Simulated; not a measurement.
**Notes on VSi₇C₈**

```
CELL_PARAMETERS angstrom
0.00000 4.32658 4.32658
4.32658 0.00000 4.32658
4.32658 4.32658 0.00000
ATOMIC_POSITIONS crystal
V 0.00000 0.00000 0.00000
Si 0.00000 0.00000 0.50000
Si 0.00000 0.50000 0.00000
Si 0.00000 0.50000 0.50000
Si 0.50000 0.00000 0.00000
Si 0.50000 0.00000 0.50000
Si 0.50000 0.50000 0.00000
Si 0.50000 0.50000 0.50000
C 0.12500 0.12500 0.12500
C 0.12500 0.12500 0.62500
C 0.12500 0.62500 0.12500
C 0.12500 0.62500 0.62500
C 0.62500 0.12500 0.12500
C 0.62500 0.12500 0.62500
C 0.62500 0.62500 0.12500
C 0.62500 0.62500 0.62500
```

Level: PBE, with U_eff = 6.31 eV on V d (all-electron-ortho-atomic projectors), collinear spin; 420 eV; 5×5×5 Γ-centred mesh; gaussian occupations (width 0.0159 eV); the program, fixed geometry. The cell carries a charge of -1 e on a uniform background.

Magnetic state (reached from a saved solution, and it need not be the lowest): V1 up.

Question: What is the band gap?

Answer: The gap on the k mesh is 0.65 eV; the mesh may miss the band edges, so the true gap of this level can be smaller.

Question: What is the character of the valence top and the conduction bottom?

Answer: Within 0.7 eV of the edges, the states project mainly on V d (44 %) and C p (39 %) below the gap and on Si p (41 %), C s (20 %) and C p (19 %) above it.

Question: Where is the largest force?

Answer: The largest is on C9 (and as large on other atoms): 3.69 eV/Å, components (2.13, 2.13, 2.13). It makes 180° with the line to a nearest neighbour, V1 at 1.87 Å, pointing away from it.

Question: How large are the moments?

Answer: V1 +1.82 μB of spin moment in Bader basins; net size 2.00 μB a cell.

Origin: a cell with a point defect, so it need not be a known compound. Caveats: an odd or shifted mesh can miss the band edges, so this level's true gap may be smaller; atoms or cell far from equilibrium; charged cell with a uniform background.

Timing: the run behind this (16 atoms in its input) took 1.7 min on 2 threads (processor not recorded). The program was a development build.
